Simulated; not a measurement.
A single layer of Zr2CO2 after relaxation (a trial structure of the M2XT2 fcc type):

```xyz
5
Lattice="3.2912 0.0000 0.0000 -1.6456 2.8503 0.0000 0.0000 0.0000 34.0000" Properties=species:S:1:pos:R:3 pbc="T T F"
Zr    0.0000    1.9002   18.3943
Zr    1.6456    0.9501   15.6057
C     0.0000    0.0000   17.0000
O     1.6456    0.9501   19.3187
O     0.0000    1.9002   14.6813
```

These are results of DFT PBE+D3(BJ), scalar-relativistic, plane waves, PAW, not measurements. Settings: cutoff 420 eV, Γ-centred mesh 9×9×1 on the computed 5-atom cell, Gaussian smearing of 0.02 eV; no spin polarisation. The sheet is isolated along c (Coulomb cut-off).

```
Band gap on the sampled k points                  : 0.95 eV
Least direct gap                                  : 1.87 eV
Ionisation potential from the Kohn-Sham band edge : 5.38 eV
Electron affinity from the Kohn-Sham band edge    : 4.43 eV
Bader charges (e)                                 : Zr1 2.26, Zr2 2.26, C3 -1.99, O4 -1.27, O5 -1.27
```

Time and hardware: the PBE+D3(BJ) single point behind this (5 atoms in its input) took 65 s (wall time) on one thread (processor not recorded). The command was `dft run input.yaml --threads 1 --pin off --max-ram 3072MiB --backend cpu --events-out ev --progress --plain --runs-dir out`. The program was a development build.
